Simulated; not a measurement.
# RaF2 (fluorite): zero-pressure volume and bulk modulus with rPW86-PBE + rVV10

Aim: take the cell of RaF2 (fluorite) to zero pressure with rPW86-PBE + rVV10, then fit an equation of state.

Program: an electronic-structure code. Level of theory: DFT rPW86-PBE + rVV10, scalar-relativistic, plane waves, PAW. These are calculated values, not measurements.

1 further run of the same task is left out (it didn't finish).

**1. Starting point**

It takes space group Fm-3m (No. 225, cubic). The conventional cell has a = 6.368 Å, b = 6.368 Å, c = 6.368 Å, α = 90.00°, β = 90.00°, γ = 90.00°. Ra (site symmetry m-3m) is surrounded by 8 F at 2.76 Å. F (site symmetry -43m) has 4 Ra at 2.76 Å as nearest neighbours.

Structure file:

```cif
data_structure
_symmetry_space_group_name_H-M 'P 1'
_symmetry_Int_Tables_number 1
_cell_length_a 4.5029
_cell_length_b 4.5029
_cell_length_c 4.5029
_cell_angle_alpha 60.000
_cell_angle_beta 60.000
_cell_angle_gamma 60.000
_cell_volume 64.56
loop_
_atom_site_label
_atom_site_type_symbol
_atom_site_fract_x
_atom_site_fract_y
_atom_site_fract_z
_atom_site_occupancy
Ra1 Ra 0.00000 0.00000 0.00000 1
F1 F 0.25000 0.25000 0.25000 1
F2 F 0.75000 0.75000 0.75000 1
```

At PBE, an earlier run found 1.87 GPa for this cell of 21.519 Å³/atom (6×6×6 mesh), gap on the mesh 6.09 eV.

**2. At the given cell**

The input, input.yaml:

```yaml
crystal:
  lattice:
    - [0.0, 3.1840005424, 3.1840005424]
    - [3.1840005424, 0.0, 3.1840005424]
    - [3.1840005424, 3.1840005424, 0.0]
  atoms:
    - { symbol: Ra, position: [0.0, 0.0, 0.0] }
    - { symbol: F, position: [0.25, 0.25, 0.25] }
    - { symbol: F, position: [0.75, 0.75, 0.75] }
basis:
  ecutwfc: 600
  ecutrho_ratio: 5
kpoints:
  mp_grid: { grid: [6, 6, 6] }
hamiltonian:
  xc: { exchange: rpw86, correlation: pbe }
  dispersion: rvv10
scf:
  occupations: { method: gaussian, width: 0.05 }
output:
  forces: true
  stress: true
  eigenvalues: true
```

Command:

```sh
> dft run input.yaml --threads 4 --pin off --max-ram 6144MiB --backend cpu --events-out ev --progress --plain --runs-dir out
```

What it wrote, shortened:

```text
Warning: RAYON_NUM_THREADS=4 ignored (pool sized by the plan → 4); use --threads N
[...]
Pseudopotentials: kind: paw
Pseudopotential: Ra, paw, valence charge 20, recommended cutoff 540 eV (normal), Ra.paw
Pseudopotential: F, paw, valence charge 7, recommended cutoff 420 eV (normal), F.paw
Functional definition: unnamed
[...]
Crystal: 3 atoms, lattice volume = 64.558 Å³
Basis set: ecut = 600 eV, 2109 PW (Γ), exchange–correlation on 90×90×90 points (8 copies of the dense FFT grid, shifted against one another)
Bands: 21, of which v1, the nominal top of the filled ones, is band 17 counted from 1 (16 counted from 0)
Symmetry: 48 space group operations
Space group: Fm-3m (ITA 225), of the structure as read, at distance tolerance 4.0e-5 Å
k-points: 16 of 216
[...]
rVV10 density: all electrons in the spheres
[...]
SCF iter   1: F=—  HF=-17086.249955 eV  |F-HF|=—  |Δ(HF+E_count)|=         —  Δρ=2.12e-1  dr2=2.77e1  ethr=3.10e-3  ⟨swp⟩=9.4  Hψ=2235  notcnv=0
[...]
SCF iter   8: F=-17078.736638 eV  HF=-17078.736638 eV  |F-HF|=4.65e-8  |Δ(HF+E_count)|=   5.22e-8  Δρ=9.42e-6  dr2=5.82e-8  ethr=2.94e-10  ⟨swp⟩=9.1  Hψ=2197  notcnv=0
[...]
SCF converged after 8 iterations
Free energy (F): -17078.736638 eV
[...]
E sigma→0 (E₀):  -17078.736638 eV
Fermi energy:    7.452325 eV
[...]
--- Forces (eV/Å), atoms counted from 1 ---
  atom   1  Ra    -0.00000000     0.00000000     0.00000000
  atom   2  F      0.00000000     0.00000000     0.00000000
  atom   3  F      0.00000000    -0.00000000    -0.00000000
[...]
--- Stress (GPa, compression-positive) ---
        0.935229       0.000000      -0.000000
        0.000000       0.935229      -0.000000
       -0.000000      -0.000000       0.935229
  P = ⅓ Tr σ = 0.9352 GPa (9.352 kbar)
--- Band table (eV; the first three rows and the last of 16) ---
  k-point 0: bands = ["-53.7360", "-53.7360", "-53.7327", "-53.7327", "-53.7327", "-19.8293", "-14.3529", "-14.3063", "-1.4674", "-1.4674", "-1.4674", "3.2010", "3.2010", "3.2010", "4.4964", "4.4964", "4.4964", "10.2456", "14.3844", "14.3844", "16.5621"]
[...]
```

Run time: 1.5 s. Hardware: 4 threads of Arm Neoverse V2, shared host; peak memory 0.52 GiB.

Result: volume 21.519 Å³/atom, pressure 0.94 GPa, gap on the mesh 5.59 eV.

**3. Stepping to 21.653 Å³/atom**

Changes to input.yaml since step 2:

```diff
@@ -2,5 +2,5 @@
   lattice:
-    - [0.0, 3.1840005424, 3.1840005424]
-    - [3.1840005424, 0.0, 3.1840005424]
-    - [3.1840005424, 3.1840005424, 0.0]
+    - [0.0, 3.1906041065, 3.1906041065]
+    - [3.1906041065, 0.0, 3.1906041065]
+    - [3.1906041065, 3.1906041065, 0.0]
   atoms:
```

Command:

```sh
> dft run input.yaml --threads 4 --pin off --max-ram 6144MiB --backend cpu --events-out ev --progress --plain --runs-dir out
```

What it wrote, shortened:

```text
Warning: RAYON_NUM_THREADS=4 ignored (pool sized by the plan → 4); use --threads N
[...]
[... 4 set-up lines as earlier in the session ...]
[...]
Crystal: 3 atoms, lattice volume = 64.960 Å³
Basis set: ecut = 600 eV, 2109 PW (Γ), exchange–correlation on 90×90×90 points (8 copies of the dense FFT grid, shifted against one another)
Bands: 21, of which v1, the nominal top of the filled ones, is band 17 counted from 1 (16 counted from 0)
[... 2 set-up lines as earlier in the session ...]
k-points: 16 of 216
[...]
rVV10 density: all electrons in the spheres
[...]
SCF iter   1: F=—  HF=-17086.277411 eV  |F-HF|=—  |Δ(HF+E_count)|=         —  Δρ=2.12e-1  dr2=2.79e1  ethr=3.10e-3  ⟨swp⟩=9.8  Hψ=2255  notcnv=0
[...]
SCF iter   8: F=-17078.738516 eV  HF=-17078.738516 eV  |F-HF|=4.31e-8  |Δ(HF+E_count)|=   2.07e-8  Δρ=9.07e-6  dr2=5.45e-8  ethr=2.94e-10  ⟨swp⟩=9.1  Hψ=2167  notcnv=0
[...]
SCF converged after 8 iterations
Free energy (F): -17078.738516 eV
[...]
E sigma→0 (E₀):  -17078.738516 eV
Fermi energy:    7.371896 eV
[...]
--- Forces (eV/Å), atoms counted from 1 ---
  atom   1  Ra    -0.00000000    -0.00000000    -0.00000000
  atom   2  F     -0.00000000     0.00000000     0.00000000
  atom   3  F      0.00000000    -0.00000000    -0.00000000
[...]
--- Stress (GPa, compression-positive) ---
        0.562747       0.000000       0.000000
       -0.000000       0.562747       0.000000
       -0.000000      -0.000000       0.562747
  P = ⅓ Tr σ = 0.5627 GPa (5.627 kbar)
--- Band table (eV; the first three rows and the last of 16) ---
  k-point 0: bands = ["-53.8352", "-53.8352", "-53.8319", "-53.8319", "-53.8319", "-19.9179", "-14.4132", "-14.3632", "-1.5582", "-1.5582", "-1.5582", "3.1514", "3.1514", "3.1514", "4.4321", "4.4321", "4.4321", "10.1556", "14.2911", "14.2911", "16.4435"]
[...]
```

Wall time 1.5 s (4 threads of Arm Neoverse V2, shared host); peak memory 0.53 GiB.

Result: volume 21.653 Å³/atom, pressure 0.56 GPa, gap on the mesh 5.57 eV.

**4. Stepping to 21.865 Å³/atom**

Changes to input.yaml since step 3:

```diff
@@ -2,5 +2,5 @@
   lattice:
-    - [0.0, 3.1906041065, 3.1906041065]
-    - [3.1906041065, 0.0, 3.1906041065]
-    - [3.1906041065, 3.1906041065, 0.0]
+    - [0.0, 3.200972314, 3.200972314]
+    - [3.200972314, 0.0, 3.200972314]
+    - [3.200972314, 3.200972314, 0.0]
   atoms:
```

Command:

```sh
> dft run input.yaml --threads 4 --pin off --max-ram 6144MiB --backend cpu --events-out ev --progress --plain --runs-dir out
```

What it wrote, shortened:

```text
Warning: RAYON_NUM_THREADS=4 ignored (pool sized by the plan → 4); use --threads N
[...]
[... 4 set-up lines as earlier in the session ...]
[...]
Crystal: 3 atoms, lattice volume = 65.596 Å³
Basis set: ecut = 600 eV, 2133 PW (Γ), exchange–correlation on 90×90×90 points (8 copies of the dense FFT grid, shifted against one another)
Bands: 21, of which v1, the nominal top of the filled ones, is band 17 counted from 1 (16 counted from 0)
[... 2 set-up lines as earlier in the session ...]
k-points: 16 of 216
[...]
rVV10 density: all electrons in the spheres
[...]
SCF iter   1: F=—  HF=-17086.318821 eV  |F-HF|=—  |Δ(HF+E_count)|=         —  Δρ=2.13e-1  dr2=2.82e1  ethr=3.10e-3  ⟨swp⟩=9.9  Hψ=2266  notcnv=0
[...]
SCF iter   8: F=-17078.739630 eV  HF=-17078.739630 eV  |F-HF|=3.83e-8  |Δ(HF+E_count)|=   8.37e-9  Δρ=8.55e-6  dr2=4.90e-8  ethr=2.94e-10  ⟨swp⟩=9.1  Hψ=2194  notcnv=0
[...]
SCF converged after 8 iterations
Free energy (F): -17078.739630 eV
[...]
E sigma→0 (E₀):  -17078.739630 eV
Fermi energy:    7.247206 eV
[...]
--- Forces (eV/Å), atoms counted from 1 ---
  atom   1  Ra    -0.00000000     0.00000000     0.00000000
  atom   2  F      0.00000000    -0.00000000     0.00000000
  atom   3  F      0.00000000    -0.00000000     0.00000000
[...]
--- Stress (GPa, compression-positive) ---
        0.001828       0.000000       0.000000
        0.000000       0.001828      -0.000000
       -0.000000      -0.000000       0.001828
  P = ⅓ Tr σ = 0.0018 GPa (0.018 kbar)
--- Band table (eV; the first three rows and the last of 16) ---
  k-point 0: bands = ["-53.9896", "-53.9896", "-53.9862", "-53.9862", "-53.9862", "-20.0563", "-14.5064", "-14.4515", "-1.6998", "-1.6998", "-1.6998", "3.0744", "3.0744", "3.0744", "4.3324", "4.3324", "4.3324", "10.0157", "14.1459", "14.1459", "16.2592"]
[...]
```

Run time: 1.5 s. Hardware: 4 threads of Arm Neoverse V2, shared host; peak memory 0.53 GiB.

Result: volume 21.865 Å³/atom, pressure 0.00 GPa, gap on the mesh 5.54 eV.

**5. Volume × 0.98 of the new zero**

Changes to input.yaml since step 4:

```diff
@@ -2,5 +2,5 @@
   lattice:
-    - [0.0, 3.200972314, 3.200972314]
-    - [3.200972314, 0.0, 3.200972314]
-    - [3.200972314, 3.200972314, 0.0]
+    - [0.0, 3.179488631, 3.179488631]
+    - [3.179488631, 0.0, 3.179488631]
+    - [3.179488631, 3.179488631, 0.0]
   atoms:
```

Command:

```sh
> dft run input.yaml --threads 4 --pin off --max-ram 6144MiB --backend cpu --events-out ev --progress --plain --runs-dir out
```

What it wrote, shortened:

```text
Warning: RAYON_NUM_THREADS=4 ignored (pool sized by the plan → 4); use --threads N
[...]
[... 4 set-up lines as earlier in the session ...]
[...]
Crystal: 3 atoms, lattice volume = 64.284 Å³
Basis set: ecut = 600 eV, 2109 PW (Γ), exchange–correlation on 90×90×90 points (8 copies of the dense FFT grid, shifted against one another)
Bands: 21, of which v1, the nominal top of the filled ones, is band 17 counted from 1 (16 counted from 0)
[... 2 set-up lines as earlier in the session ...]
k-points: 16 of 216
[...]
rVV10 density: all electrons in the spheres
[...]
SCF iter   1: F=—  HF=-17086.230313 eV  |F-HF|=—  |Δ(HF+E_count)|=         —  Δρ=2.12e-1  dr2=2.76e1  ethr=3.10e-3  ⟨swp⟩=9.8  Hψ=2246  notcnv=0
[...]
SCF iter   8: F=-17078.734817 eV  HF=-17078.734817 eV  |F-HF|=4.79e-8  |Δ(HF+E_count)|=   5.74e-8  Δρ=9.56e-6  dr2=5.95e-8  ethr=2.94e-10  ⟨swp⟩=9.1  Hψ=2167  notcnv=0
[...]
SCF converged after 8 iterations
Free energy (F): -17078.734817 eV
[...]
E sigma→0 (E₀):  -17078.734817 eV
Fermi energy:    7.507748 eV
[...]
--- Forces (eV/Å), atoms counted from 1 ---
  atom   1  Ra    -0.00000000     0.00000000    -0.00000000
  atom   2  F     -0.00000000    -0.00000000    -0.00000000
  atom   3  F      0.00000000    -0.00000000     0.00000000
[...]
--- Stress (GPa, compression-positive) ---
        1.196504       0.000000      -0.000000
       -0.000000       1.196504      -0.000000
        0.000000      -0.000000       1.196504
  P = ⅓ Tr σ = 1.1965 GPa (11.965 kbar)
--- Band table (eV; the first three rows and the last of 16) ---
  k-point 0: bands = ["-53.6678", "-53.6678", "-53.6645", "-53.6645", "-53.6645", "-19.7685", "-14.3113", "-14.2672", "-1.4050", "-1.4050", "-1.4050", "3.2351", "3.2351", "3.2351", "4.5407", "4.5407", "4.5407", "10.3076", "14.4486", "14.4486", "16.6438"]
[...]
```

Run time: 1.4 s. Hardware: 4 threads of Arm Neoverse V2, shared host; peak memory 0.52 GiB.

In short: volume 21.428 Å³/atom, pressure 1.20 GPa, mesh gap 5.60 eV.

**6. Volume × 1.02 of the new zero**

Changes to input.yaml since step 5:

```diff
@@ -2,5 +2,5 @@
   lattice:
-    - [0.0, 3.179488631, 3.179488631]
-    - [3.179488631, 0.0, 3.179488631]
-    - [3.179488631, 3.179488631, 0.0]
+    - [0.0, 3.2221714239, 3.2221714239]
+    - [3.2221714239, 0.0, 3.2221714239]
+    - [3.2221714239, 3.2221714239, 0.0]
   atoms:
```

Command:

```sh
> dft run input.yaml --threads 4 --pin off --max-ram 6144MiB --backend cpu --events-out ev --progress --plain --runs-dir out
```

What it wrote, shortened:

```text
Warning: RAYON_NUM_THREADS=4 ignored (pool sized by the plan → 4); use --threads N
[...]
[... 4 set-up lines as earlier in the session ...]
[...]
Crystal: 3 atoms, lattice volume = 66.908 Å³
Basis set: ecut = 600 eV, 2229 PW (Γ), exchange–correlation on 90×90×90 points (8 copies of the dense FFT grid, shifted against one another)
Bands: 21, of which v1, the nominal top of the filled ones, is band 17 counted from 1 (16 counted from 0)
[... 1 set-up line as earlier in the session ...]
Space group: Fm-3m (ITA 225), of the structure as read, at distance tolerance 4.1e-5 Å
k-points: 16 of 216
[...]
rVV10 density: all electrons in the spheres
[...]
SCF iter   1: F=—  HF=-17086.394801 eV  |F-HF|=—  |Δ(HF+E_count)|=         —  Δρ=2.13e-1  dr2=2.89e1  ethr=3.10e-3  ⟨swp⟩=10.0  Hψ=2262  notcnv=0
[...]
SCF iter   8: F=-17078.735232 eV  HF=-17078.735233 eV  |F-HF|=3.17e-8  |Δ(HF+E_count)|=   4.62e-8  Δρ=7.93e-6  dr2=4.17e-8  ethr=2.94e-10  ⟨swp⟩=9.6  Hψ=2184  notcnv=0
[...]
SCF converged after 8 iterations
Free energy (F): -17078.735232 eV
[...]
E sigma→0 (E₀):  -17078.735232 eV
Fermi energy:    6.998193 eV
[...]
--- Forces (eV/Å), atoms counted from 1 ---
  atom   1  Ra    -0.00000000     0.00000000    -0.00000000
  atom   2  F      0.00000000     0.00000000     0.00000000
  atom   3  F     -0.00000000     0.00000000    -0.00000000
[...]
--- Stress (GPa, compression-positive) ---
       -1.055263       0.000000      -0.000000
        0.000000      -1.055263       0.000000
        0.000000      -0.000000      -1.055263
  P = ⅓ Tr σ = -1.0553 GPa (-10.553 kbar)
--- Band table (eV; the first three rows and the last of 16) ---
  k-point 0: bands = ["-54.3001", "-54.3001", "-54.2965", "-54.2965", "-54.2965", "-20.3364", "-14.6917", "-14.6282", "-1.9852", "-1.9852", "-1.9852", "2.9202", "2.9202", "2.9202", "4.1334", "4.1334", "4.1334", "9.7353", "13.8540", "13.8540", "15.8896"]
[...]
```

Wall time 1.5 s (4 threads of Arm Neoverse V2, shared host); peak memory 0.53 GiB.

This gives: volume 22.303 Å³/atom, pressure -1.06 GPa, mesh gap 5.48 eV.

**7. Volume × 0.96 of the new zero**

Changes to input.yaml since step 6:

```diff
@@ -2,5 +2,5 @@
   lattice:
-    - [0.0, 3.2221714239, 3.2221714239]
-    - [3.2221714239, 0.0, 3.2221714239]
-    - [3.2221714239, 3.2221714239, 0.0]
+    - [0.0, 3.1577106282, 3.1577106282]
+    - [3.1577106282, 0.0, 3.1577106282]
+    - [3.1577106282, 3.1577106282, 0.0]
   atoms:
```

Command:

```sh
> dft run input.yaml --threads 4 --pin off --max-ram 6144MiB --backend cpu --events-out ev --progress --plain --runs-dir out
```

What it wrote, shortened:

```text
Warning: RAYON_NUM_THREADS=4 ignored (pool sized by the plan → 4); use --threads N
[...]
[... 4 set-up lines as earlier in the session ...]
[...]
Crystal: 3 atoms, lattice volume = 62.972 Å³
Basis set: ecut = 600 eV, 2085 PW (Γ), exchange–correlation on 80×80×80 points (8 copies of the dense FFT grid, shifted against one another)
Bands: 21, of which v1, the nominal top of the filled ones, is band 17 counted from 1 (16 counted from 0)
[... 2 set-up lines as earlier in the session ...]
k-points: 16 of 216
[...]
rVV10 density: all electrons in the spheres
[...]
SCF iter   1: F=—  HF=-17086.128900 eV  |F-HF|=—  |Δ(HF+E_count)|=         —  Δρ=2.12e-1  dr2=2.69e1  ethr=3.10e-3  ⟨swp⟩=9.5  Hψ=2236  notcnv=0
[...]
SCF iter   8: F=-17078.719635 eV  HF=-17078.719635 eV  |F-HF|=4.76e-8  |Δ(HF+E_count)|=   7.55e-8  Δρ=9.52e-6  dr2=5.82e-8  ethr=2.94e-10  ⟨swp⟩=8.8  Hψ=2109  notcnv=0
[...]
SCF converged after 8 iterations
Free energy (F): -17078.719635 eV
[...]
E sigma→0 (E₀):  -17078.719635 eV
Fermi energy:    7.780755 eV
[...]
--- Forces (eV/Å), atoms counted from 1 ---
  atom   1  Ra    -0.00000000     0.00000000    -0.00000000
  atom   2  F     -0.00000000     0.00000000     0.00000000
  atom   3  F     -0.00000000     0.00000000    -0.00000000
[...]
--- Stress (GPa, compression-positive) ---
        2.534727       0.000000       0.000000
       -0.000000       2.534727       0.000000
        0.000000      -0.000000       2.534727
  P = ⅓ Tr σ = 2.5347 GPa (25.347 kbar)
--- Band table (eV; the first three rows and the last of 16) ---
  k-point 0: bands = ["-53.3339", "-53.3339", "-53.3309", "-53.3309", "-53.3309", "-19.4726", "-14.1055", "-14.0748", "-1.1002", "-1.1002", "-1.1002", "3.4028", "3.4028", "3.4028", "4.7589", "4.7589", "4.7589", "10.6119", "14.7627", "14.7627", "17.0442"]
[...]
```

It took 1.2 s on 4 threads of Arm Neoverse V2, shared host; peak memory 0.49 GiB.

Read off: volume 20.991 Å³/atom, pressure 2.53 GPa, mesh gap 5.66 eV.

**8. Volume × 1.04 of the new zero**

Changes to input.yaml since step 7:

```diff
@@ -2,5 +2,5 @@
   lattice:
-    - [0.0, 3.1577106282, 3.1577106282]
-    - [3.1577106282, 0.0, 3.1577106282]
-    - [3.1577106282, 3.1577106282, 0.0]
+    - [0.0, 3.2430952013, 3.2430952013]
+    - [3.2430952013, 0.0, 3.2430952013]
+    - [3.2430952013, 3.2430952013, 0.0]
   atoms:
```

Command:

```sh
> dft run input.yaml --threads 4 --pin off --max-ram 6144MiB --backend cpu --events-out ev --progress --plain --runs-dir out
```

What it wrote, shortened:

```text
Warning: RAYON_NUM_THREADS=4 ignored (pool sized by the plan → 4); use --threads N
[...]
[... 4 set-up lines as earlier in the session ...]
[...]
Crystal: 3 atoms, lattice volume = 68.220 Å³
Basis set: ecut = 600 eV, 2229 PW (Γ), exchange–correlation on 90×90×90 points (8 copies of the dense FFT grid, shifted against one another)
Bands: 21, of which v1, the nominal top of the filled ones, is band 17 counted from 1 (16 counted from 0)
[... 2 set-up lines as earlier in the session ...]
k-points: 16 of 216
[...]
rVV10 density: all electrons in the spheres
[...]
SCF iter   1: F=—  HF=-17086.460662 eV  |F-HF|=—  |Δ(HF+E_count)|=         —  Δρ=2.13e-1  dr2=2.96e1  ethr=3.10e-3  ⟨swp⟩=9.9  Hψ=2256  notcnv=0
[...]
SCF iter   8: F=-17078.722686 eV  HF=-17078.722686 eV  |F-HF|=2.01e-8  |Δ(HF+E_count)|=   7.00e-8  Δρ=6.64e-6  dr2=2.79e-8  ethr=2.94e-10  ⟨swp⟩=9.0  Hψ=2215  notcnv=0
[...]
SCF converged after 8 iterations
Free energy (F): -17078.722686 eV
[...]
E sigma→0 (E₀):  -17078.722686 eV
Fermi energy:    6.760346 eV
[...]
--- Forces (eV/Å), atoms counted from 1 ---
  atom   1  Ra    -0.00000000     0.00000000    -0.00000000
  atom   2  F      0.00000000    -0.00000000     0.00000000
  atom   3  F      0.00000000    -0.00000000    -0.00000000
[...]
--- Stress (GPa, compression-positive) ---
       -1.989948       0.000000       0.000000
       -0.000000      -1.989948       0.000000
       -0.000000       0.000000      -1.989948
  P = ⅓ Tr σ = -1.9899 GPa (-19.899 kbar)
--- Band table (eV; the first three rows and the last of 16) ---
  k-point 0: bands = ["-54.5998", "-54.5998", "-54.5960", "-54.5960", "-54.5960", "-20.6087", "-14.8679", "-14.7977", "-2.2616", "-2.2616", "-2.2616", "2.7723", "2.7723", "2.7723", "3.9431", "3.9431", "3.9431", "9.4662", "13.5724", "13.5724", "15.5342"]
[...]
```

It took 1.5 s on 4 threads of Arm Neoverse V2, shared host; peak memory 0.54 GiB.

This gives: volume 22.740 Å³/atom, pressure -1.99 GPa, gap on the mesh 5.41 eV.

**9. Energy and pressure against volume**

Energies have the smearing extrapolated to zero and count from the lowest point.

```csv
volume (Å³/atom),energy (meV/atom),pressure (GPa)
20.991,6.66,2.53
21.428,1.60,1.20
21.865,0.00,0.00
22.303,1.47,-1.06
22.740,5.65,-1.99
```

volume (Å³/atom), energy (meV/atom) and a bar:
```
    20.99        6.7 ##############################
    21.43        1.6 #######
    21.87        0.0 
    22.30        1.5 #######
    22.74        5.6 #########################
```

**10. What came out**

```
       quantity           value
             V0  21.866 Å³/atom
             B0          56 GPa
gap on the mesh         5.54 eV
    time in all            10 s
```

rPW86-PBE + rVV10 puts the minimum at 21.87 Å³/atom, +1.6 % from the cell given, which stood at 1.9 GPa under PBE, with a bulk modulus of 56 GPa. The PAW datasets were made for PBE. Spin–orbit coupling is left out, though the cell holds Ra; in elements this heavy it can shift levels and gaps by tenths of an eV.
